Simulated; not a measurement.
Is this SnGeTe2 structure a true minimum?

It was reached by relaxing an invented guess, and it needn't be the stable form of this composition.

Theory: DFT PBE, scalar-relativistic, plane waves, PAW. Settings: cutoff 420 eV, Γ-centred mesh 8×8×6 on the computed 4-atom cell, Gaussian smearing of 0.01 eV; no spin polarisation.

The cell below (4 atoms, space group Pm (No. 6)) is relaxed within its symmetry.

```
CELL_PARAMETERS angstrom
4.54278 0.00000 0.00000
0.00000 4.37365 0.00000
-0.25508 0.00000 6.31284
ATOMIC_POSITIONS crystal
Sn 0.50775 0.00000 0.49471
Ge 0.04850 0.50000 0.97398
Te 0.98194 0.50000 0.52382
Te 0.46181 0.00000 0.00750
```

For the test a repeat of it with 8 atoms (edges 4.54, 6.32, 8.75 Å) was strained at random (σ = 1.5 % a component), the atoms were moved at random (σ = 0.15 Å), and all was relaxed again on a coarse 6×4×4 mesh (in the run’s order of axes) with 0.20 eV smearing, with no symmetry imposed.

These runs have no spin–orbit coupling, which can matter for Te.

Question: What happens?

Answer: It returns, within 1 meV/atom of the unmoved cell on that mesh and with the same symmetry when read at 0.1 Å. No instability shows in this cell; modes of other wave vectors, which need another repeat, aren't tested.

Wall time of the runs, where recorded: PBE single point (8 atoms), 32 s; PBE cell relaxation (2 runs, 4 to 8 atoms), 60 s to 5.3 min each. They ran on one thread of Intel Xeon 6975P-C (Granite Rapids). This isn't a like-for-like benchmark. The hosts were shared with other jobs. The program was a development build.
